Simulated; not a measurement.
Level of theory: DFT PBE, scalar-relativistic, plane waves, PAW. All cells share a 420 eV cutoff and Γ-centred k meshes spaced at most about 0.3 Å⁻¹ (about 0.25 or finer for metals, 2π included). No spin polarisation.

All energies are static (0 K, no zero-point motion).

Two relaxed structures of ZrSb3:

A.

Space group P6_3/mmc (No. 194). a = 6.494 Å, b = 6.494 Å, c = 5.571 Å, α = 90.00°, β = 90.00°, γ = 120.00°
```tsv
atom	site	symmetry	x	y	z
Zr	2c	-6m2	0.3333	0.6667	0.2500
Sb	6h	mm2	0.8225	0.6450	0.2500
```

B.

Space group P6_3/mmc (No. 194). a = 5.062 Å, b = 5.062 Å, c = 9.642 Å, α = 90.00°, β = 90.00°, γ = 120.00°
```json
{"atom": "Zr", "site": "2c", "symmetry": "-6m2", "x": "0.3333", "y": "0.6667", "z": "0.2500"}
{"atom": "Sb", "site": "2b", "symmetry": "-6m2", "x": "0.0000", "y": "0.0000", "z": "0.2500"}
{"atom": "Sb", "site": "4f", "symmetry": "3m.", "x": "0.3333", "y": "0.6667", "z": "0.5692"}
```

Task: Which form is favoured at zero pressure, and by what margin per atom?

Result: B is lower, by 106 meV/atom. A has the Ni3Sn (D0_19) type, space group P6_3/mmc (No. 194), 25.4 Å³/atom and no gap on its mesh; B has the anti-Na3As type, space group P6_3/mmc (No. 194), 26.7 Å³/atom and no gap. Counting Sb atoms around Zr (those within 1.25 times the shortest such distance or 1.15 times the sum of covalent radii; a plus sign parts nearer from farther groups), A has Zr 12 and B has Zr 5+6. A holds Sb–Sb units of three or more atoms (shortest 3.04 Å); in B the shortest Sb–Sb distance is 3.21 Å, near bonding range too. The lower one is the more open, so pressure narrows the difference. In A, around Zr lie 12 Sb at 3.25–3.29 Å; around Sb lie 2 Sb at 3.04 Å, 4 Zr at 3.25–3.29 Å and 6 Sb at 3.43–3.46 Å. In B, around Zr lie 5 Sb at 2.92–3.08 Å and 6 Sb at 3.40 Å; Sb on a site of symmetry -6m2 has 3 Zr at 2.92 Å and 6 Sb at 3.40 Å; Sb on a site of symmetry 3m has 1 Zr at 3.08 Å, 7 Sb at 3.21–3.49 Å and 3 Zr at 3.40 Å. Both come from invented guesses.

These runs have no spin–orbit coupling, which can matter for Sb. Cells relaxed within their symmetry can be saddle points.
